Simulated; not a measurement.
4 guesses for MgBF₂ and where they end

The calculation used DFT PBE, scalar-relativistic, plane waves, PAW. All cells share a 420 eV cutoff and Γ-centred k meshes spaced about 0.3 Å⁻¹ or finer (0.25 for metals, 2π included). No spin polarisation in the final relaxations.

Each guess was relaxed in cell and atoms at zero pressure, within the symmetry of its start. Temperature and zero-point effects are left out. Coordination counts F atoms around B and Mg (those within 1.25 times the shortest such distance or 1.15 times the sum of covalent radii; the shortest distance is added where it is long for a bond).

```json
{"guess": "1", "made from": "CrHO2 type", "start group": "Pmn2_1", "V start (Å³/atom)": "10.0", "end group": "Pmn2_1", "V end (Å³/atom)": "10.8", "coordination at the end": "Mg 5, B 1", "gap on mesh (eV)": "0", "E over the lowest end (meV/atom)": "73"}
{"guess": "2", "made from": "NiHO2 type", "start group": "Cm", "V start (Å³/atom)": "11.2", "end group": "Cm", "V end (Å³/atom)": "14.2", "coordination at the end": "Mg 3, B 1", "gap on mesh (eV)": "0", "E over the lowest end (meV/atom)": "0"}
{"guess": "3", "made from": "random cell", "start group": "Pm", "V start (Å³/atom)": "12.0", "end group": "Pm", "V end (Å³/atom)": "13.1", "coordination at the end": "Mg 4, B 1", "gap on mesh (eV)": "0", "E over the lowest end (meV/atom)": "108"}
{"guess": "4", "made from": "random cell", "start group": "P222_1", "V start (Å³/atom)": "14.5", "end group": "?", "V end (Å³/atom)": "?", "coordination at the end": "?", "gap on mesh (eV)": "?", "E over the lowest end (meV/atom)": "?"}
```

Guess 4 as it starts:

Space group P222_1 (No. 17). a = 5.574 Å, b = 5.637 Å, c = 3.683 Å, α = 90.00°, β = 90.00°, γ = 90.00°
```json
{"atom": "Mg", "site": "2c", "symmetry": ".2.", "x": "0.0000", "y": "0.7343", "z": "0.7500"}
{"atom": "B", "site": "2d", "symmetry": ".2.", "x": "0.5000", "y": "0.4002", "z": "0.7500"}
{"atom": "F", "site": "4e", "symmetry": "1", "x": "0.3003", "y": "0.6417", "z": "0.2197"}
```

Problem. Predict the end of this guess and its energy over the lowest end.

Solution. It ends in space group Pmma (No. 51), with a = 2.826 Å, b = 6.809 Å, c = 5.772 Å, 13.9 Å³/atom and no gap. It lies 68 meV/atom over the lowest end, above guess 2 and within the noise of guess 1. Counting F atoms around B and Mg, this end has Mg 4 from 2.7 Å, B 2 and the lowest (guess 2) has Mg 3, B 1. This end holds B–B chains (shortest 1.87 Å); in the lowest (guess 2) the shortest B–B distance is 3.08 Å.

Space group Pmma (No. 51). a = 2.826 Å, b = 6.809 Å, c = 5.772 Å, α = 90.00°, β = 90.00°, γ = 90.00°
```csv
atom,site,symmetry,x,y,z
Mg,2e,mm2,0.2500,0.0000,0.2486
B,2f,mm2,0.2500,0.5000,0.6066
F,4k,m..,0.7500,0.3301,0.2523
```

The zero of energy is the elements' standard structures at the same level (F₂ as a molecule); no fitted shifts are applied.

Problem. Is the lowest end bound against the elements?

Solution. Yes: its formation energy is −1.75 eV/atom. Whether it is stable depends on the other phases of the system, which aren't compared here.

For metals, differences of a few meV/atom aren't resolved. No dispersion correction is applied, so the spacing and binding between layers, chains or molecules are poorly described (Cm, Pm), and this can change margins and order among such cells. In Cm, Pm an odd number of electrons in the primitive cell allows no gap without spin; a larger cell or a magnetic state could open one. With atoms moved at random, Pmma (by 160 meV/atom) and Pmn2_1 (by 0.49 eV/atom) fell into a lower structure. Without a clear test, and held by symmetry: Cm and Pm. A lower structure may well exist outside this small set. Some candidate types were left out of the draw beforehand, so a known form may be missing.

Run times: 8 of the runs behind this (inputs of 4 to 8 atoms; 3 unconverged or failed) lasted 95 s to 8.3 min of wall time each (median 3.6 min), on one thread of Arm Neoverse V1. Launch command: `dft run input.yaml --threads 1 --pin off --max-ram 2560MiB --backend cpu --events-out ev --progress --plain --runs-dir out`. The hosts were shared, and the program was a development build.
